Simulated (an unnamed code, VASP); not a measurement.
**One calculation of SrTe, two programs**

```
Sr Te
1.0
     4.07656    0.03226    0.03226
     0.03226    4.07656    0.03226
     0.03226    0.03226    4.07656
Sr Te
1 1
Direct
  0.00000 0.00000 0.00000
  0.50000 0.50000 0.50000
```

Change from the starting cell: epitaxial_111 strain -0.9%.

Alike in both runs: task single point; functional HSE06; k mesh 4 × 4 × 4; no spin polarisation.

```csv
,VASP,unnamed code
version,VASP 6.6.1,unnamed code
potentials or method,"VASP PAW PBE potentials, release 64 (Sr_sv, Te)","plane waves, PAW"
plane-wave cutoff (eV),520,420
occupations,"gaussian, width 0.01 eV",fixed
valence electrons in the cell,16,26
```

```tsv
	VASP	unnamed code	unnamed code less VASP
gap on the k mesh at the Fermi level (eV)	1.09	1.08	-0.004
pressure (GPa)	0.0	0.0	+0.02
```

The two sets of potentials don't hold the same shells in valence. The unnamed code warned: «stress_exchange_threshold_loose».

Caveats: the PAW data sets were made with another functional, which shifts forces and pressure a little (VASP); spin-orbit coupling is left out, which moves the levels of the heavy elements. A k mesh can miss the band edges.

Run times:

- unnamed code: 8.6 s of wall time on 4 threads (processor not recorded), started by `dft run input.yaml --threads 4 --pin off --max-ram 3686MiB --backend cpu --events-out ev --progress --plain --runs-dir out`.

Each time is that of a single run on a shared host, so it is rough. A time includes anything else that the run computed. The unnamed code was a development build.
